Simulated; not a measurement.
**Cs$_{2}$AlF$_{6}$, a cell with a point defect**

```
CELL_PARAMETERS angstrom
-0.09364 4.89139 4.59558
4.82063 -0.07603 4.57797
4.74169 4.79485 0.00290
ATOMIC_POSITIONS crystal
Cs 0.74057 0.75705 0.74833
Cs 0.24109 0.25468 0.26204
Al 0.49968 0.50161 0.50221
F 0.30414 0.69777 0.68489
F 0.69071 0.31644 0.68430
F 0.69504 0.30822 0.31015
F 0.31196 0.69998 0.29765
F 0.68407 0.69524 0.31567
F 0.31679 0.29643 0.70323
```

The numbers come from plane-wave PAW DFT: PBE, no spin polarisation, 420 eV, 3×3×4 Γ-centred k points, fermi-dirac occupations (width 0.1 eV). Nothing was relaxed. The cell carries a charge of -1 e on a uniform background.

Metal or insulator? Give the gap.

The gap on the k mesh is 5.62 eV; the mesh may miss the band edges, so the true gap of this level can be smaller.

What is the character of the valence top and the conduction bottom?

Within 0.7 eV of the edges, the states project mainly on F p (98 %) below the gap and on Cs s (82 %) above it.

Which element gives electrons and which takes them?

Bader charges in e: Cs +0.91, Al +2.59, F -0.90. In the mean Al gives up most and F takes most.

Which atom feels the largest force, and which way?

The largest is on F8: 1.62 eV/Å, components (-0.08, -0.05, 1.62). It makes 176° with the line to a nearest neighbour, Al3 at 1.73 Å, pointing away from it.

Origin: a cell with a point defect, so it need not be a known compound. Caveats: the exchange-correlation potential is rough where the density is thin; an odd or shifted mesh can miss the band edges, so this level's true gap may be smaller; atoms or cell far from equilibrium; charged cell with a uniform background.

Timing: the run behind this (9 atoms in its input) needed 27 s (wall time) on 2 threads (processor not recorded). The program was a development build.
